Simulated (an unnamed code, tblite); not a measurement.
# RbAgBr₂ with GFN2-xTB from a Python script

These are simulated results from tblite 0.8.0, not measurements. The cell was built from a prototype and was relaxed with r2SCAN in plane waves (unnamed code). It may be hypothetical. All runs are without spin polarisation.

It is trigonal, R-3m (No. 166); a = 4.441 Å, c = 21.960 Å in the conventional setting, 31.26 Å³ an atom. Rb is surrounded by 6 Br at 3.37 Å; Ag is surrounded by 6 Br at 2.95 Å; Br is surrounded by 3 Ag at 2.95 Å and 3 Rb at 3.37 Å.

tblite solves periodic systems at the zone centre alone, so the script builds a cluster of 3×3×1 conventional cells (108 atoms), which folds in a coarse mesh of k points.

run.py reads:

```python
import json
from ase import Atoms
from ase.build import make_supercell
from ase.units import Bohr, GPa, Hartree
from tblite.interface import Calculator

atoms = Atoms(['Rb', 'Ag', 'Br', 'Br'],
              cell=[[2.220681, 1.282111, 7.31998], [-2.220681, 1.282111, 7.31998], [0.0, -2.564221, 7.31998]],
              scaled_positions=[[1.0, -0.0, 0.0], [0.5, 0.5, 0.5], [0.23351, 0.23351, 0.23351], [0.76649, 0.76649, 0.76649]],
              pbc=True)
cluster = make_supercell(atoms, [[3, -3, 0], [0, 3, -3], [1, 1, 1]])
calc = Calculator('GFN2-xTB', cluster.numbers, cluster.positions / Bohr, lattice=cluster.cell[:] / Bohr, periodic=cluster.pbc)
calc.set('temperature', 0.02 / Hartree)
calc.set('max-iter', 150)
res = calc.singlepoint()
levels = res.get('orbital-energies') * Hartree
nv = round(res.get('orbital-occupations').sum() / 2)
cells = len(cluster) // len(atoms)
out = {'energy_per_cell': res.get('energy') * Hartree / cells, 'homo': levels[nv - 1], 'lumo': levels[nv],
       'stress': (-res.get('virial') * Hartree / cluster.get_volume() / GPa).tolist(), 'charges': res.get('charges')[:len(atoms)].tolist(), 'electrons': 2 * nv / cells}
json.dump(out, open('results.json', 'w'))
for key, value in out.items():
    print(key, value)
```

Command: `python run.py`.

What it printed:

```
------------------------------------------------------------
  cycle        total energy    energy error   density error
------------------------------------------------------------
      1     -331.6496595844  -3.3183690E+02   7.5692414E-01
      2     -336.7403200659  -5.0906605E+00   1.9156757E-01
      3     -338.0729727603  -1.3326527E+00   3.9940253E-01
      4     -336.9601148571   1.1128579E+00   6.5325563E-01
      5     -338.1374811924  -1.1773663E+00   3.2025275E-02
      6     -338.1527285372  -1.5247345E-02   5.4750759E-02
      7     -338.1533362479  -6.0771069E-04   1.8544453E-02
      8     -338.1533830650  -4.6817057E-05   4.4652341E-03
      9     -338.1533856608  -2.5958655E-06   3.9818028E-03
     10     -338.1533886437  -2.9828716E-06   3.0266790E-04
     11     -338.1533886487  -5.0317226E-09   4.5763599E-05
     12     -338.1533886577  -8.9356149E-09   6.3144992E-05
     13     -338.1533886622  -4.5476440E-09   2.4148188E-05
     14     -338.1533886628  -6.2192385E-10   1.8105130E-05
------------------------------------------------------------

energy_per_cell -340.8008294204486
homo -10.164428904024467
lumo -6.435039961290015
stress [[0.29568510849014457, -0.0005165098465862237, 5.45268261323122e-06], [-0.0005165098465862278, 0.29509013659003447, 1.7770337468368518e-05], [5.452682613227291e-06, 1.777033746844583e-05, 0.3027558655206773]]
charges [0.5014810515604524, 0.11707469780819357, -0.3092713663437354, -0.3092890458007204]
electrons 26.0
```

The cycle table is in hartree for the whole cluster, and the lines after it are in eV (the energy for one cell). The printed stress is in GPa and positive in compression, and the pressure is its mean diagonal.

GFN2-xTB gives a gap of 3.73 eV. On the same cell, plane-wave PBE (unnamed code, 6×6×6 k points and the special points) gives a gap of 2.19 eV and r2SCAN a gap of 2.75 eV; on shared hosts these took about 7.9 and 19 core-seconds on the 4-atom cell. Semilocal gaps usually lie below measured ones. xTB was fitted to molecules, so gaps, charges and pressures of solids can be far off, and the gap also depends on the size of the cluster.

The same script was run on cells scaled at fixed shape and fractional coordinates:

```tsv
volume (Å³/atom)	energy (meV/atom)	pressure (GPa, positive in compression)	gap (eV)
27.51	50.3	4.41	4.25
29.39	13.2	2.01	3.98
31.26	0.0	0.30	3.73
33.14	4.0	-0.93	3.50
35.01	20.2	-1.80	3.29
```

A Birch-Murnaghan fit puts the minimum at 31.68 Å³/atom, 1.3 % above the given cell, with a bulk modulus of 22.7 GPa at fixed shape.

xTB was fitted mostly to molecules, and a small cluster samples few k points, so gaps, pressures and kinks along a curve can be far from a solid's.

Spin-orbit coupling is left out.
